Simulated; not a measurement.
## Turning moments in Fe

The cell (4 atoms) is Fe as an unrelaxed test cell, picked because its SCF is hard. It is a slab with vacuum.

```
Fe
1.0
     2.86600    0.00000    0.00000
     0.00000    2.86600    0.00000
     0.00000    0.00000   13.50000
Fe
4
Direct
  0.01310 0.01310 0.35388
  0.51310 0.51310 0.46003
  0.01310 0.01310 0.56617
  0.51310 0.51310 0.67232
```

Site labels below count the atoms in this order, from 1.

Theory: DFT, PBE, PAW (an earlier, harder data set), plane waves, scalar-relativistic (development build ahead of 0.2.0).

```yaml
plane_wave_cutoff: 844 eV
k_point_mesh: 4×4×1 (Γ-centred)
occupations: Gaussian smearing, 0.1 eV
valence_electrons: 64
```

Site vectors of these older runs were integrated over wider regions than atomic spheres, and need not add up to the total.

The mesh is coarse, so energy differences (and at times their sign) aren't converged.

Spins are non-collinear; moments are vectors (x, y, z) in μB. Without spin–orbit coupling a common rotation of all moments costs nothing, so only their relative directions matter.

By default the program goes on after convergence only on a hint of a lower state. With a search on, the program may also reshape the start on open shells.

A converged state need not be the lowest one of the cell; “lowest” counts the 2 runs made.

Where moments are weakly coupled, the SCF can meet its threshold before they have finished turning.

(1) Start Fe1 (0.18, -0.04, -2.39), Fe2 (-0.81, -2.25, 0.18), Fe3 (-1.76, -1.34, -0.93), Fe4 (0.21, -2.02, 1.28); default search for lower states. What happens?

(2) Start Fe1 (0.18, -0.04, -2.39), Fe2 (-0.81, -2.25, 0.18), Fe3 (-1.76, -1.34, -0.93), Fe4 (0.21, -2.02, 1.28); preconditioner LDOS, default search for lower states. What happens?

Results:

(1) Not converged after 100 iterations. The residual is still falling at the end, but too slowly: by 7.2 decades in 100 iterations (from 4.0e+01 to 2.5e-06 eV); the run has run out of iterations.

(2) It converges in 60 iterations: Fe1 (-0.29, -2.54, -1.22), Fe2 (-1.02, -2.08, -0.58), Fe3 (-1.02, -2.08, -0.58), Fe4 (-0.29, -2.54, -1.22) μB (canted; angles of the large moments to the first 22°, 22°, 0°); the program warns that the starting moments weren't kept.

Cost: of two timed runs behind this (inputs of 4 atoms; 1 unconverged or failed), the shorter lasted 92 s of wall time and the longer 2.6 min, on 4 threads (processor not recorded).
